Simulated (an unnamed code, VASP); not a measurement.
# ZnSe (ZnSe(110), zinc blende) in two plane-wave programs, part 2 of 2

Aim: how closely do two programs agree when they are given the same cell, functional and k mesh? The cell is taken from a series of runs on this material, whose earlier steps may have relaxed, scaled, displaced or heated it; both programs get it as it stands.

VASP 6.6.1 and the unnamed code.

So far: The starting structure; VASP: single point, PBE.

## Step 3: unnamed code: single point, PBE

Level of this step: the unnamed code beside VASP: Kohn-Sham DFT, plane waves, PBE (unnamed code).

The unnamed code runs on its default PAW (the set named soft_2) files.

The same cell, functional, mesh and smearing now go to the unnamed code, which takes its cutoff from its data sets.

Contents of input.yaml:

```yaml
crystal:
  lattice:
    - [4.0078812358, 0.0, 0.0]
    - [0.0, 5.668, 0.0]
    - [0.0, 0.0, 44.0394061788]
  atoms:
    - { symbol: Se, position: [0.5, 0.5, 0.2724832381] }
    - { symbol: Zn, position: [0.0, 0.75, 0.2724832381] }
    - { symbol: Se, position: [0.0, 0.0, 0.3179865905] }
    - { symbol: Zn, position: [0.5, 0.25, 0.3179865905] }
    - { symbol: Se, position: [0.5, 0.5, 0.3634899429] }
    - { symbol: Zn, position: [0.0, 0.75, 0.3634899429] }
    - { symbol: Se, position: [0.0, 0.0, 0.4089932952] }
    - { symbol: Zn, position: [0.5, 0.25, 0.4089932952] }
    - { symbol: Se, position: [0.5, 0.5, 0.4544966476] }
    - { symbol: Zn, position: [0.0, 0.75, 0.4544966476] }
    - { symbol: Se, position: [0.0, 0.0, 0.5] }
    - { symbol: Zn, position: [0.5, 0.25, 0.5] }
    - { symbol: Zn, position: [0.0, 0.75, 0.5455033524] }
    - { symbol: Se, position: [0.5, 0.5, 0.5455033524] }
    - { symbol: Se, position: [0.0, 0.0, 0.5910067048] }
    - { symbol: Zn, position: [0.5, 0.25, 0.5910067048] }
    - { symbol: Se, position: [0.5, 0.5, 0.6365100571] }
    - { symbol: Zn, position: [0.0, 0.75, 0.6365100571] }
    - { symbol: Se, position: [0.0, 0.0, 0.6820134095] }
    - { symbol: Zn, position: [0.5, 0.25, 0.6820134095] }
    - { symbol: Se, position: [0.5, 0.5, 0.7275167619] }
    - { symbol: Zn, position: [0.0, 0.75, 0.7275167619] }
hamiltonian:
  xc: pbe
kpoints:
  mp_grid: { grid: [8, 6, 1] }
scf:
  occupations: { method: fermi_dirac, width: 0.01 }
  convergence: { dr2_threshold: 1.0e-09 }
output:
  eigenvalues: true
  write_potential: true
  write_density: true
  volumetric_format: npy
efield:
  axis: 3
  dipole_correction: true
checkpoint:
  write: vac_24.run
  compress: false
  write_wavefunctions: false
```

The run is started by

```bash
$ dft run input.yaml --threads 8 --pin off --max-ram 24576MiB --backend cpu --events-out ev --progress --plain --runs-dir out
```

Numbers of over 12 decimals in the logs are rounded to 6 here.

Output:

```text
Engine: dft, aarch64-unknown-linux-gnu
Pseudopotentials: kind: paw
Pseudopotential: Se, paw, valence charge 16, recommended cutoff 420 eV (normal), Se.paw
Pseudopotential: Zn, paw, valence charge 12, recommended cutoff 420 eV (normal), Zn.paw
Functional definition: PBE
  parameter kappa = 0.804
  parameter beta = 0.066725
  exchange = pbe_x(kappa = kappa, mu = beta*pi^2/3)
  correlation = pbe_c(beta = beta)
Crystal: 22 atoms, lattice volume = 1000.429 Å³
Basis set: ecut = 420 eV, 19641 PW (Γ)
Bands: 185, of which v1, the nominal top of the filled ones, is band 154 counted from 1 (153 counted from 0)
Symmetry: 2 space group operations
k-points: 20 of 48 (time reversal used)
Non-local potential: Se, projectors of the file, l = 0: 2, l = 1: 2, l = 2: 3, l = 3: 1
Non-local potential: Zn, projectors of the file, l = 0: 2, l = 1: 2, l = 2: 3, l = 3: 1
PAW form: soft (Blöchl's): semilocal exchange-correlation on the pseudo side does not see the compensation charge
PAW one-centre angular grid: Se, 590 points (default); XC on 64 Gauss nodes
PAW one-centre angular grid: Zn, 590 points (default); XC on 64 Gauss nodes
Initial density: superposition of atomic densities (neutral atoms: chi_scale 0, normalization atom), corrected by the library's trained network
Initial wavefunctions: pseudopotential atomic-orbital guess
Functional: x = pbe(κ = 0.804, μ = 0.219515), c = pbe(β = 0.066725)
SCF iter   1: F=—  HF=-96682.970891 eV  |F-HF|=—  |Δ(HF+E_count)|=         —  Δρ=7.86e-4  dr2=2.38e-2  ethr=1.77e-3  p=0.000 e·Å  D=1.77e-13 V/Å  ΔV_dip=-0.00 eV  dr2_dipole=2.35e-8  V_vac-E_F(+/−)=4.50/4.50 eV  ⟨swp⟩=7.5  Hψ=15811  notcnv=0  defer=282
efield: sawtooth ramp at fractional position 0.9500 (placed from the atoms, in the widest stretch of the axis that holds none; the zero of the levels goes with the place), width 0.1000; the density the first Hamiltonian is built on has a dipole p = 0.000 e·Å; the dipole correction subtracts the counter field D = 1.77e-13 V/Å, which shifts the + side's vacuum level by -0.00 eV against the − side's; the planar-averaged density in the ramp window peaks in size at 2.1e-6 e/Å³
preconditioner: auto → Resta (q_TF=auto, 2.242 Å⁻¹)  ε∞=3.4  [insulator: Δε(μ)=1.126 eV  Ē_g=10.696 eV  σ=0.010 eV  W_gap=1.00  n_scr=208 (ndim 8)  ℏωp=16.5 eV  f_vac=0.493  D(μ)=0.00/eV (n_scr^D=0)  ε∞_Penn≈3.4  vacuum switching on, ρ_ref=8.3e-3 e/Å³]
SCF iter   2: F=—  HF=-96682.969555 eV  |F-HF|=—  |Δ(HF+E_count)|=   1.34e-3  Δρ=3.84e-4  dr2=2.30e-3  ethr=7.72e-6  p=0.000 e·Å  D=1.33e-5 V/Å  ΔV_dip=-0.00 eV  dr2_dipole=3.38e-8  V_vac-E_F(+/−)=4.59/4.60 eV  ⟨swp⟩=3.6  Hψ=6872  notcnv=0  defer=507
SCF iter   3: F=—  HF=-96682.969949 eV  |F-HF|=—  |Δ(HF+E_count)|=   3.94e-4  Δρ=1.94e-4  dr2=5.28e-4  ethr=7.48e-7  p=-0.000 e·Å  D=-6.35e-6 V/Å  ΔV_dip=0.00 eV  dr2_dipole=7.25e-9  V_vac-E_F(+/−)=4.60/4.60 eV  ⟨swp⟩=2.0  Hψ=5422  notcnv=0  defer=507
SCF iter   4: F=—  HF=-96682.970222 eV  |F-HF|=—  |Δ(HF+E_count)|=   2.73e-4  Δρ=9.83e-5  dr2=8.48e-5  ethr=1.71e-7  p=0.000 e·Å  D=3.82e-6 V/Å  ΔV_dip=-0.00 eV  dr2_dipole=2.42e-9  V_vac-E_F(+/−)=4.61/4.61 eV  ⟨swp⟩=2.0  Hψ=5154  notcnv=0  defer=507
SCF iter   5: F=—  HF=-96682.970242 eV  |F-HF|=—  |Δ(HF+E_count)|=   2.05e-5  Δρ=3.72e-5  dr2=1.39e-5  ethr=2.75e-8  p=0.000 e·Å  D=2.47e-7 V/Å  ΔV_dip=-0.00 eV  dr2_dipole=4.88e-12  V_vac-E_F(+/−)=4.62/4.62 eV  ⟨swp⟩=2.0  Hψ=4967  notcnv=0  defer=507
SCF iter   6: F=—  HF=-96682.970208 eV  |F-HF|=—  |Δ(HF+E_count)|=   3.46e-5  Δρ=1.44e-5  dr2=2.74e-6  ethr=4.53e-9  p=-0.000 e·Å  D=-6.61e-7 V/Å  ΔV_dip=0.00 eV  dr2_dipole=8.83e-11  V_vac-E_F(+/−)=4.62/4.62 eV  ⟨swp⟩=2.0  Hψ=4993  notcnv=0  defer=507
SCF iter   7: F=—  HF=-96682.970211 eV  |F-HF|=—  |Δ(HF+E_count)|=   2.75e-6  Δρ=4.50e-6  dr2=2.29e-7  ethr=8.91e-10  p=0.000 e·Å  D=5.32e-7 V/Å  ΔV_dip=-0.00 eV  dr2_dipole=4.05e-11  V_vac-E_F(+/−)=4.62/4.62 eV  ⟨swp⟩=2.0  Hψ=5173  notcnv=0  defer=507
SCF iter   8: F=—  HF=-96682.970211 eV  |F-HF|=—  |Δ(HF+E_count)|=   3.80e-7  Δρ=2.71e-6  dr2=6.36e-8  ethr=7.44e-11  p=-0.000 e·Å  D=-4.16e-7 V/Å  ΔV_dip=0.00 eV  dr2_dipole=3.02e-11  V_vac-E_F(+/−)=4.62/4.62 eV  ⟨swp⟩=2.0  Hψ=5873  notcnv=0  defer=507
SCF iter   9: F=—  HF=-96682.970211 eV  |F-HF|=—  |Δ(HF+E_count)|=   3.15e-8  Δρ=1.19e-6  dr2=1.09e-8  ethr=2.07e-11  p=0.000 e·Å  D=2.74e-8 V/Å  ΔV_dip=-0.00 eV  dr2_dipole=1.38e-13  V_vac-E_F(+/−)=4.62/4.62 eV  ⟨swp⟩=2.0  Hψ=5873  notcnv=0  defer=507
SCF iter  10: F=—  HF=-96682.970211 eV  |F-HF|=—  |Δ(HF+E_count)|=   1.63e-9  Δρ=3.32e-7  dr2=1.23e-9  ethr=3.55e-12  p=0.000 e·Å  D=4.40e-8 V/Å  ΔV_dip=-0.00 eV  dr2_dipole=3.43e-13  V_vac-E_F(+/−)=4.62/4.62 eV  ⟨swp⟩=2.0  Hψ=4995  notcnv=0  defer=507
[...]
SCF converged after 11 iterations
Free energy (F): -96682.970211 eV
Harris-Foulkes:  -96682.970211 eV  (|F-HF|=2.04e-10)
Internal energy: -96682.970211 eV  (E = F + TS)
E sigma→0 (E₀):  -96682.970211 eV
Fermi energy:    1.367986 eV
Dipole field:    D = 0.000000 V/Å  (p = 0.000001 e·Å, saw-weighted, corrected)
Work function:   Φ+ = 4.6173 eV   Φ− = 4.6173 eV
Levels:          The Fermi level and band energies are counted from a zero that moves with the ramp; work functions are not
--- Per-component energies (eV) ---
  E_band       = -6023.221532
  E_kinetic    = 2746.469750
  E_local      = -744410.975966  (includes V_loc(G=0)·N_el)
  E_nonlocal   = 203.386510
  E_hartree    = 369524.004144
  E_xc         = -2652.978903
  E_vxc        = -1648.157045  (∫ρ·V_xc dr)
  E_paw        = -41134.168235  (= ΣΔE_a)
  E_vpaw       = -1961.941319  (= ΣTr[D̂ρ^β])
  E_aug_tail   = -0.009981  (compensation charges beyond the density's cutoff)
  E_efield     = 0.000000  (sawtooth field / dipole correction)
  E_vefield    = 0.000000  (∫n·V_field dr)
  E_ewald      = 319041.302471
  E_smearing   = -0.000000  (= −TS)
  E_closure    = 0.000000  (closes the sum)
  Σ components = -96682.970211   (vs F -96682.970211, Δ=0.00e0)
--- Band table (eV; the first three rows and the last of 20) ---
  k-point 0: bands = [... 150 lower, 0.7315, 0.7316, 0.7678, 0.7884, 1.9464, 2.2877, 3.0457, 3.7367, ... 27 higher]
  k-point 1: bands = [... 150 lower, 0.6111, 0.6168, 0.6188, 0.6847, 2.4934, 2.5401, 3.1933, 3.5841, ... 27 higher]
  k-point 2: bands = [... 150 lower, 0.3389, 0.3393, 0.4603, 0.4618, 2.8073, 2.8122, 3.5872, 3.5976, ... 27 higher]
  k-point 19: bands = [... 150 lower, -0.1569, -0.1500, 0.2918, 0.3805, 2.6853, 2.7837, 3.6670, 3.9017, ... 27 higher]
```

Elapsed: 1.9 min, on 8 threads of Arm Neoverse V1, shared host; peak memory 7.9 GiB.

## Step 4: Differences

Known differences besides the potentials themselves: the data sets hold 308 valence electrons in the unnamed code (on its default PAW (the set named soft_2) files) and 198 in VASP; the cutoff is 420 eV in the unnamed code and 400 eV in VASP. Total energies have different zeros and are not compared.

Both answers:

```tsv
quantity	unnamed code	VASP	difference
gap on the k mesh (eV)	1.158	1.153	+0.005
```

A gap on the mesh is an upper bound, since the band edges may lie between its points. Where the cell holds vacuum, a pressure given here is an average over it and none of the material.

## Step 5: Summary of results

```
difference in gap on the k mesh (single point, PBE) : 0.0054 eV
```

**Reading.** The difference in gap on the k mesh is 0.0054 eV (single point, PBE), within the 0.08 eV picked in this series as the mark of a large difference. The data sets hold unlike numbers of valence electrons (308 in the unnamed code and 198 in VASP), so part of the differences may come from the potentials. How closely two codes agree says nothing of how well the functional describes the real material.

[Lines on the potential files, build, host, timing and source positions are cut from VASP's logs without a mark.]

[Logs are printed without paths, hosts, clocks, repeated set-up lines and the standing remarks that a program may print on its own settings, such as how far it seeks lower states.]

[Hosts, paths, dates, database ids (printed as entryN), source tags and the programs' standing remarks are cut or masked in the printed files.]

[VASP runs that did not converge can be left out without a line of their own.]
